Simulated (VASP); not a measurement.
From VASP inputs to the unnamed code: ZnSnN2 (strained II-IV-V2 ordering on zincblende lattice)

INCAR

```
NBANDS = 26
PREC = Accurate
GGA = PE
NSW = 0
ISIF = 2
SIGMA = 0.02
NELM = 120
EDIFF = 1E-7
IBRION = -1
LREAL = .FALSE.
LCHARG = .FALSE.
ISMEAR = -1
ENCUT = 520
LWAVE = .FALSE.
LASPH = .TRUE.
```

KPOINTS

```
KPOINTS created by Atomic Simulation Environment
0
Gamma
8 8 8
0 0 0
```

KPOINTS_OPT

```
special points
10
Reciprocal
0.0000000000 0.0000000000 0.0000000000 1
-0.5000000000 -0.5000000000 -0.5000000000 1
-0.5000000000 -0.1879830750 -0.8120169250 1
-0.1879830750 0.1879830750 -0.5000000000 1
0.0000000000 0.0000000000 -0.5000000000 1
0.0000000000 0.3439915375 -0.3439915375 1
-0.3439915375 0.0000000000 -0.6560084625 1
-0.5000000000 0.0000000000 -0.5000000000 1
0.1772460000 0.1772460000 0.1359050000 1
0.1840820000 0.1840820000 0.2049150000 1
```

POSCAR

```
Zn Sn N
 1.0000000000000000
     1.6684827537000000    0.9779684944000000    5.4691800292000003
    -1.6684827537000000    0.9779684944000000    5.4691800292000003
     0.0000000000000000   -1.9559369888000000    5.4691800292000003
 Zn  Sn  N
   1   1   2
Cartesian
  1.6684827536999998  0.9869870327873718  5.5545432042159604
 -0.0000000000000000  0.0021527774440778  8.1203203286023715
 -0.0000000000000000 -0.0040961163349466  6.1102698014691912
  0.0000000000000001 -0.0070751994965031 14.3972418482124773
```

VASP ran with the recommended PBE PAW datasets (36 valence electrons in the cell).

Translate these files to an unnamed-code input.



```yaml
crystal:
  lattice:
    - [1.6684827537, 0.9779684944, 5.4691800292]
    - [-1.6684827537, 0.9779684944, 5.4691800292]
    - [0.0, -1.9559369888, 5.4691800292]
  atoms:
    - { symbol: Zn, position: [1.0067396307, 0.0067396307, 0.0021287775] }
    - { symbol: Sn, position: [0.4952808202, 0.4952808202, 0.4941801828] }
    - { symbol: "N", position: [0.3717081434, 0.3717081434, 0.3738023399] }
    - { symbol: "N", position: [0.8762714056, 0.8762714056, 0.8798886998] }
kpoints:
  mp_grid: { grid: [8, 8, 8] }
  band_path:
    path:
      - [0.0, 0.0, 0.0]
      - [-0.5, -0.5, -0.5]
      - [-0.5, -0.187983075, -0.812016925]
      - [-0.187983075, 0.187983075, -0.5]
      - [0.0, 0.0, -0.5]
      - [0.0, 0.3439915375, -0.3439915375]
      - [-0.3439915375, 0.0, -0.6560084625]
      - [-0.5, 0.0, -0.5]
      - [0.177246, 0.177246, 0.135905]
      - [0.184082, 0.184082, 0.204915]
    npoints: 1
hamiltonian:
  xc: pbe
scf:
  occupations: { method: fermi_dirac, width: 0.02 }
  n_extra_bands: 5
output:
  forces: true
  stress: true
  eigenvalues: true
```

Other inputs would serve too.

|  | VASP | unnamed code |
| --- | --- | --- |
| gap between bands v and c | -0.01 eV (bands overlap: a metal) | -0.02 eV (bands overlap: a metal) |
| least direct gap | 0.01 eV | 0.00 eV |
| pressure | 7.4 GPa | 7.1 GPa |
| largest force | 0.20 eV/Å | 0.20 eV/Å |

Each program uses its own PAW datasets. VASP's cell holds 36 valence electrons and the unnamed code's 36. The unnamed code's stress includes a Pulay correction; VASP's doesn't.

The PBE single point behind this (4 atoms in its input) needed 4.2 min (wall time) on one MPI rank of Intel Xeon 6975P-C. Command: `mpirun -np 1 vasp_std`. The host was shared with other jobs.
